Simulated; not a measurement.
Level of theory: DFT PBE, scalar-relativistic, plane waves, PAW. All cells share a 420 eV cutoff and Γ-centred k meshes spaced about 0.3 Å⁻¹ or finer (0.25 for metals, 2π included). No spin polarisation.

These are static total energies at zero pressure.

Compare these two cells of Sn4Ge3Te, each relaxed at this level.

A.

Space group P-43m (No. 215). a = 6.463 Å, b = 6.463 Å, c = 6.463 Å, α = 90.00°, β = 90.00°, γ = 90.00°
| atom | site | symmetry | x | y | z |
| --- | --- | --- | --- | --- | --- |
| Sn | 4e | .3m | 0.2696 | 0.2696 | 0.2696 |
| Ge | 3c | -42.m | 0.0000 | 0.5000 | 0.5000 |
| Te | 1a | -43m | 0.0000 | 0.0000 | 0.0000 |

B.

Space group P-4m2 (No. 115). a = 4.474 Å, b = 4.474 Å, c = 13.397 Å, α = 90.00°, β = 90.00°, γ = 90.00°
```csv
atom,site,symmetry,x,y,z
Sn,2g,2mm.,0.5000,0.0000,0.6558
Sn,2g,2mm.,0.5000,0.0000,0.1153
Ge,2f,2mm.,0.5000,0.5000,0.2300
Ge,1a,-4m2,0.0000,0.0000,0.0000
Te,1d,-4m2,0.0000,0.0000,0.5000
```

Question: Which is lower in energy, and by how much?

Answer: A is lower, by 17 meV/atom. A has space group P-43m (No. 215), 33.7 Å³/atom and no gap on its mesh; B has space group P-4m2 (No. 115), 33.5 Å³/atom and no gap. Even the lower one lies +0.10 eV/atom against the reference forms of the elements (uncorrected), so neither is stable at this level. In A, around Sn lie 3 Ge at 2.73 Å and 1 Te at 3.02 Å; around Ge lie 4 Sn at 2.73 Å; Te has 4 Sn at 3.02 Å. In B, Sn on its first site is surrounded by 2 Ge at 2.71 Å and 2 Te at 3.06 Å; Ge on a site of symmetry 2mm is surrounded by 4 Sn at 2.71 Å; around Te lie 4 Sn at 3.06 Å; 2 more sites not described. Both come from trial cells of a structure search.

The k mesh leaves some 4 meV/atom of noise in the energy of each metallic cell. Spin–orbit coupling, which can matter for Te, is left out. With atoms moved at random, A came back. B had no clear such test and can be a saddle point.

Timing: of two of the runs behind this (PBE cell relaxation; inputs of 8 atoms), the shorter took 1.9 min of wall time and the longer 7.1 min, on one thread of Intel Xeon 6975P-C (Granite Rapids). Launch command: `dft run input.yaml --threads 1 --pin off --max-ram 2560MiB --backend cpu --events-out ev --progress --plain --runs-dir out`. The hosts were shared, so the times are rough. The program was a development build.
